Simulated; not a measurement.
# Which arrangement of a defect in cubic perovskite SrTiO3 is lowest?

Calculated with an electronic-structure code (density functional theory, PAW, plane waves); no spin–orbit coupling unless a column names it. Supercell O24Sr8Ti8, charge 0, a = 7.783 Å, b = 7.783 Å, c = 7.783 Å, α = 90.00°, β = 90.00°, γ = 90.00°, the single k point (¼, ¼, ¼) without its symmetry partners. All starts hold the same atoms, so total energies compare directly. Each was relaxed with PBEsol in a fixed cell; other functionals are single points on PBEsol atoms.

Starts (places in fractions of the cell):
- start 1: Sr started on an O site and O started on a Sr site, 4.77 Å apart on the ideal sites at (0.250, 0.250, 0.500; 0.000, 0.000, 0.000)
- start 2: Sr started on a Ti site and Ti started on a Sr site, 3.37 Å apart on the ideal sites at (0.250, 0.250, 0.250; 0.000, 0.000, 0.000)
- start 3: Sr started on an O site and O started on a Sr site, 2.75 Å apart on the ideal sites at (0.250, 0.250, 0.500; 0.000, 0.000, 0.500)

Task: Which start is likely to end lowest, and by about how much?

Result: PBEsol: start 2, by 0.33 eV over the next; r²SCAN: start 2, by 0.30 eV over the next.

```
  start  PBEsol energy above the lowest (eV)  r²SCAN energy above the lowest (eV)  moment (μB; PBEsol, r²SCAN)    nearest atoms at the end (Å)
start 1                                 0.33                                 0.30                  0 (no spin)  O 2.25, O 2.25, O 2.25, O 2.37
start 2                                 0.00                                 0.00                  0 (no spin)  O 2.21, O 2.24, O 2.28, O 2.31
start 3                                 0.60                                 0.62                  0 (no spin)  O 2.23, O 2.63, O 2.63, O 2.64
```

The functionals agree on the lowest. By r²SCAN the Boltzmann weight of the second against the lowest is about 0.03 at 1000 K, before site counts and vibrations. These cells hold the atoms of the perfect crystal, which lies lower still; ends that have partly healed gain by that. In start 1, start 3 an atom moved over 1.2 Å, so the end is another structure than the start's name says.

Nearest atoms count from the first placed atom, else from the first vacant site. Each end is a point of small forces, not tested as a minimum, and a lower structure may exist that no start reached. The ideal cubic host may itself distort, and open points of one kind can be equal by symmetry.

Cost: 7 timed runs behind this (inputs of 40 atoms) took 3.1 to 42 s of wall time each (median 18 s), on 2 to 8 threads of AMD EPYC 7R13 or Arm Neoverse V2, plus one NVIDIA GB300 or H100 GPU for 6 of the runs. Of these: r2SCAN single point (3 runs), 3.1 to 42 s each on 2 to 8 threads, plus one NVIDIA GB300 GPU for 2 of the runs; PBEsol relaxation (3 runs), 17 to 31 s each on one NVIDIA GB300 or H100 GPU, with 2 to 8 threads. Launch command of the longest: `dft run in.yaml --threads 2 --pin off --max-ram 30400MiB --runs-dir r --events-out ev --progress --plain`. This isn't a like-for-like benchmark. The machines were shared with other jobs. The program was a development build.
